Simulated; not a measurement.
Level of theory: DFT PBE, scalar-relativistic, plane waves, PAW. Several structures of YbAg₂F₂ from a search were relaxed, and the powder pattern of one of them was computed from 10° to 70° in 2θ (λ = 1.5406 Å).

Cu Kα1 powder pattern (kinematic, no thermal factors).
2θ (°) (relative intensity): 18.02 (60), 27.17 (13), 28.75 (1), 30.18 (100), 34.14 (63), 39.97 (33), 46.10 (9), 47.12 (40), 50.94 (31), 54.47 (20), 55.24 (2), 58.68 (10), 60.35 (14), 62.75 (10), 64.20 (15), 66.48 (2), 66.64 (7)

Question: Which structure gives it?
1.

```cif
data_structure
_symmetry_space_group_name_H-M 'R-3m:H'
_symmetry_Int_Tables_number 166
_cell_length_a 3.5905
_cell_length_b 3.5905
_cell_length_c 29.2949
_cell_angle_alpha 90.000
_cell_angle_beta 90.000
_cell_angle_gamma 120.000
_cell_volume 327.07
loop_
_atom_site_label
_atom_site_type_symbol
_atom_site_symmetry_multiplicity
_atom_site_Wyckoff_symbol
_atom_site_fract_x
_atom_site_fract_y
_atom_site_fract_z
_atom_site_occupancy
Yb1 Yb 3 a 0.00000 0.00000 0.00000 1
Ag1 Ag 6 c 0.33333 0.66667 0.86493 1
F1 F 6 c 0.66667 0.33333 0.69958 1
```

2.

```cif
data_structure
_symmetry_space_group_name_H-M 'P4mm'
_symmetry_Int_Tables_number 99
_cell_length_a 3.9996
_cell_length_b 3.9996
_cell_length_c 6.2798
_cell_angle_alpha 90.000
_cell_angle_beta 90.000
_cell_angle_gamma 90.000
_cell_volume 100.46
loop_
_atom_site_label
_atom_site_type_symbol
_atom_site_symmetry_multiplicity
_atom_site_Wyckoff_symbol
_atom_site_fract_x
_atom_site_fract_y
_atom_site_fract_z
_atom_site_occupancy
Yb1 Yb 1 b 0.50000 0.50000 0.56963 1
Ag1 Ag 2 c 0.50000 0.00000 0.15131 1
F1 F 2 c 0.50000 0.00000 0.70417 1
```

3.

```cif
data_structure
_symmetry_space_group_name_H-M 'P-3m1'
_symmetry_Int_Tables_number 164
_cell_length_a 3.5828
_cell_length_b 3.5828
_cell_length_c 9.8368
_cell_angle_alpha 90.000
_cell_angle_beta 90.000
_cell_angle_gamma 120.000
_cell_volume 109.35
loop_
_atom_site_label
_atom_site_type_symbol
_atom_site_symmetry_multiplicity
_atom_site_Wyckoff_symbol
_atom_site_fract_x
_atom_site_fract_y
_atom_site_fract_z
_atom_site_occupancy
Yb1 Yb 1 a 0.00000 0.00000 0.00000 1
Ag1 Ag 2 d 0.33333 0.66667 0.40556 1
F1 F 2 d 0.33333 0.66667 0.90132 1
```

Answer: 3. Its strongest line, at 2θ = 30.18°, has d = λ/(2 sin θ) = 2.959 Å and is the (1 0 1) reflection of the conventional P-3m1 cell with a = 3.583 Å, c = 9.837 Å. The others have their strongest lines at 32.6° (R-3m); 34.8° (P4mm). In energy it lies 41 meV/atom above the lowest of those shown.

These are computed cells and needn't be stable.

Timing: 3 of the runs behind this (PBE cell relaxation; inputs of 5 atoms) took 4.3 to 16 min of wall time each, on one thread of Intel Xeon 6975P-C (Granite Rapids). Launch command: `dft run input.yaml --threads 1 --pin off --max-ram 2560MiB --backend cpu --events-out ev --progress --plain --runs-dir out`. The hosts were shared with other jobs. The program was a development build.
